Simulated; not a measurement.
## Relaxing manganese (A15)

Computed with DFT, PBE, plane waves (420 eV) with PAW, scalar-relativistic.

k-point mesh 6×6×6, Fermi-Dirac smearing 0.1 eV, no spin polarisation. Cell and atoms relax.

Starting structure:

```xyz
8
Lattice="4.5468 0.0000 0.0000 0.0000 4.5468 0.0000 0.0000 0.0000 4.5468" Properties=species:S:1:pos:R:3 pbc="T T T"
Mn    0.0000    0.0000    0.0000
Mn    2.2734    2.2734    2.2734
Mn    1.1367    0.0000    2.2734
Mn    3.4101    0.0000    2.2734
Mn    2.2734    1.1367    0.0000
Mn    2.2734    3.4101    0.0000
Mn    0.0000    2.2734    1.1367
Mn    0.0000    2.2734    3.4101
```

Task: What cell does the relaxation end in?

Result: Pm-3n with a = 4.421 Å; 10.80 Å³ per atom against 11.75 at the start (-8.1 %).

Task: How much energy does the relaxation gain?

Result: 62.3 meV per atom.

Spin polarisation is off here; a magnetic state may lie lower.

Run time: the PBE relaxation behind this (8 atoms in its input) needed 36 s (wall time) on 2 threads (processor not recorded). The program was a development build.
